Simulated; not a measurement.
# Cutoff convergence: GdCu5

System: GdCu₅ (parent space group No. 191, strained and rattled), 12 atoms in the cell.

```xyz
12
Lattice="-0.1685 0.0005 8.0757 5.1001 -0.0195 -0.1044 -2.5670 4.3598 0.0525" Properties=species:S:1:pos:R:3 pbc="T T T"
Gd    3.8329    0.2680    6.4230
Cu    0.3446    2.5487    0.4187
Cu    1.4423    1.8199    6.4402
Cu    2.9415    2.4573    0.3312
Cu   -1.0863    3.1576    6.5056
Cu    1.5142    0.2606    0.4401
Gd    4.0944    0.2652    2.4235
Cu    0.1457    2.4808    4.4217
Cu    1.5950    1.7888    2.4650
Cu    2.6604    2.3824    4.3791
Cu   -1.0585    3.2083    2.4849
Cu    1.4131    0.2198    4.3710
```

Method: r²SCAN, plane waves, PAW datasets (generated hard set) (development build).

k-mesh 1×3×3 Γ-centred; Fermi–Dirac smearing of 0.15 eV; starting moments Gd1 7, Gd7 7 μB; no spin–orbit coupling.

At 850 eV the pressure at a fixed basis is -0.77 GPa. Another run of the series gave -1.05 GPa at a fixed basis and an energy +6.0 meV/atom from the top run.

(1) Which cutoff did it use?
A. 600 eV
B. 700 eV

## Answers

(1) A. The series:

| cutoff (eV) | E − E(top) (meV/atom) | pressure at fixed basis (GPa) | corrected pressure (GPa) | rms force change (meV/Å) |
| --- | --- | --- | --- | --- |
| 600 | 6.0 | -1.05 | -0.74 | 2.4 |
| 700 | 1.3 | -0.86 | -0.75 | 0.3 |
| 850 | 0.0 | -0.77 | -0.76 | 0.0 |

The k-mesh is coarse, so these values belong to this mesh and can lie far from the converged ones. With an open f shell the self-consistent state may not be the lowest one. Potentials made with PBE were used with another functional.
